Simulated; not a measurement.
GaBAs2, ordered on the zincblende lattice (P-4m2) with 4 atoms a cell, relaxed with r2SCAN, was run under altered settings. All numbers are computed, without spin polarisation but where a row says otherwise.

```
CELL_PARAMETERS angstrom
3.66157 0.00000 0.00000
0.00000 3.66157 0.00000
0.00000 0.00000 5.35475
ATOMIC_POSITIONS crystal
B 0.00000 0.00000 0.00000
As 0.00000 0.50000 0.21397
Ga 0.50000 0.50000 0.50000
As 0.50000 0.00000 0.78603
```

The base run's other keys:
```yaml
kpoints:
  mp_grid: { grid: [4, 4, 2] }
hamiltonian:
  xc: hse06
scf:
  occupations: { method: fixed }
  n_extra_bands: 5
```

It takes 17 iterations with 1393 plane waves at 420 eV and 12 k points, and leaves a mean stress of +0.15 GPa. The gap over this mesh is 1.190 eV. It ran on 4 threads of Arm Neoverse N1, with other jobs on the host.

Outcomes, with energy and stress as changes against the base:
```
                                  setting    outcome  ΔF (meV/atom)  Δ mean stress (GPa)  gap on the mesh (eV)  iterations  wall time
    PBE hybrid, exx coeff 0.1, unscreened  converged              –                 +1.4                 1.040          16       20 s
PBE hybrid, exx coeff 0.05, omega 0.1 1/Å  converged              –                 +1.9                 0.695          12       19 s
                     scf.n_extra_bands: 0  converged            0.0                  0.0                 1.190          21       23 s
```
A dash marks a value that wasn't obtained or can't be compared. Stress is positive in compression. The base took 21 s. The base's mesh is coarse for a hybrid, so its own values aren't converged.

- PBE hybrid, exx coeff 0.1, unscreened. That is 10 % exact exchange, at all ranges, against HSE06's 25 % screened at 0.208 1/Å. The mean stress moves by +1.4 GPa and the gap on the mesh by -0.150 eV (to 1.040). Totals of different functionals aren't comparable.
- PBE hybrid, exx coeff 0.05, omega 0.1 1/Å. That is 5 % exact exchange, screened with ω = 0.1 1/Å, against HSE06's 25 % screened at 0.208 1/Å. The mean stress moves by +1.9 GPa and the gap on the mesh by -0.495 eV (to 0.695). Totals of different functionals aren't comparable. The program warns that on this mesh the truncation of the exchange isn't bounded, so part of the change can be an error of the mesh.

Within 1 meV an atom, 0.1 GPa and 0.005 eV of the base stay: scf.n_extra_bands: 0.

The runs are scalar-relativistic, without spin-orbit coupling.

The stress of a hybrid is loosely converged in these runs.

The meshes of the hybrids are coarse, so their gaps aren't converged to the digits shown.
